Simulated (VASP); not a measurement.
Set up this calculation in VASP 6.6.1, as the native input.

```
Task                   : single point
Functional             : LDA
Potentials or basis    : VASP PAW LDA potentials, release 64 (C, Si, H)
Cutoff                 : 450 eV
k mesh                 : 8 × 8 × 1
Occupations            : gaussian, width 0.05 eV
Spin                   : no spin polarisation
Further INCAR settings : ALGO = Fast; EDIFF = 1e-06
```

The structure of Si2HC2 lies in POSCAR:

```
Si2HC2
1.0
    3.0800000000      0.0000000000      0.0000000000
   -1.5400000000      2.6673580000      0.0000000000
    0.0000000000      0.0000000000     23.7900000000
C Si H
4 4 2
Direct
    0.0000000000      0.0000000000      0.3222440000
    0.3333330000      0.6666670000      0.4256450000
    0.6666670000      0.3333330000      0.5311100000
    0.3333330000      0.6666670000      0.6360420000
    0.3333330000      0.6666670000      0.3467140000
    0.6666670000      0.3333330000      0.4519150000
    0.3333330000      0.6666670000      0.5570630000
    0.0000000000      0.0000000000      0.6616090000
    0.0000000000      0.0000000000      0.7277914128
    0.0000000000      0.0000000000      0.2755510000
```

One way to write it, as run:

INCAR

```
SYSTEM = Si2HC2
ALGO     = Fast           ! electronic algorithm
EDIFF    = 1E-6           ! SCF threshold, eV
ENCUT    = 450            ! plane-wave cutoff, eV
ISIF     = 2              ! what is computed and relaxed
ISMEAR   = 0              ! smearing method
LASPH    = .True.         ! aspherical terms in the spheres
LCHARG   = .False.        ! write CHGCAR
LREAL    = .False.        ! projectors in reciprocal space
LWAVE    = .False.        ! write WAVECAR
NELM     = 80             ! most SCF steps
PREC     = Accurate       ! precision mode
SIGMA    = 0.05           ! smearing width, eV
```

KPOINTS

```
k-points
0
Gamma
  8 8 1
  0 0 0
```

Potentials or basis: VASP PAW LDA potentials, release 64 (C, Si, H).

Command:

```sh
$ cat potpaw_LDA.64/C/POTCAR potpaw_LDA.64/Si/POTCAR potpaw_LDA.64/H/POTCAR > POTCAR
$ mpirun -np 1 vasp_std > vasp.out
```

It gave:

| Property | Result |
| --- | --- |
| Largest force | 0.960 eV/Å |
| Band gap on the k mesh | 2.48 eV, indirect (least direct gap 3.69 eV) |

Run time: 30 s on 1 thread of Intel(R) Xeon(R) 6975P-C (Granite Rapids), with other jobs on the host, peak memory 0.23 GiB.
